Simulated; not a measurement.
# What DFT gives for TlGaS₂

```
CELL_PARAMETERS angstrom
3.49504 5.74836 0.00000
3.49504 -5.74836 0.00000
2.17124 0.00000 -5.11512
ATOMIC_POSITIONS crystal
Ga 0.99670 0.00330 0.75000
Ga 0.00330 0.99670 0.25000
Tl 0.35470 0.64530 0.75000
Tl 0.64530 0.35470 0.25000
S 0.28000 0.08000 0.90800
S 0.92000 0.72000 0.59200
S 0.72000 0.92000 0.09200
S 0.08000 0.28000 0.40800
```

Method: r2SCAN, no spin polarisation; PAW, plane waves to 500 eV, 5×5×5 Γ-centred mesh, tetrahedron occupations, atoms fixed.

Where is the largest force?

The largest is on S5 (and as large on other atoms): 3.23 eV/Å, components (2.03, 2.24, 1.14). It makes 143° with the line to a nearest neighbour, Ga2 at 2.14 Å, pointing away from it.

What is the formation energy?

-0.56 eV an atom against the elements' usual phases (free molecules for gases, crystals otherwise, with no correction for O₂ or N₂), so it is bound against them; other compounds may still compete. Relaxing would lower it.

What is the character of the valence top and the conduction bottom?

Within 0.7 eV of the edges, the states project mainly on S p (88 %) below the gap and on Tl p (71 %) above it.

Is the cell too large or too small?

The pressure is 9.1 GPa (compression positive), so with the atoms held at these fractions the cell would first expand; the forces are large, so a full relaxation may end otherwise. The principal stresses 7.0, 7.8, 12.6 GPa differ, so its shape would change too.

Metal or insulator? Give the gap.

The gap is 2.53 eV, indirect (the least direct gap found is 2.72 eV). A semilocal functional usually gives too small a gap.

Origin: a known structure type with other elements, at an estimated volume, so it need not be a known compound. 

Run time: the run behind this (8 atoms in its input) needed 3.4 min of wall time on one thread (processor not recorded). The program was a development build.
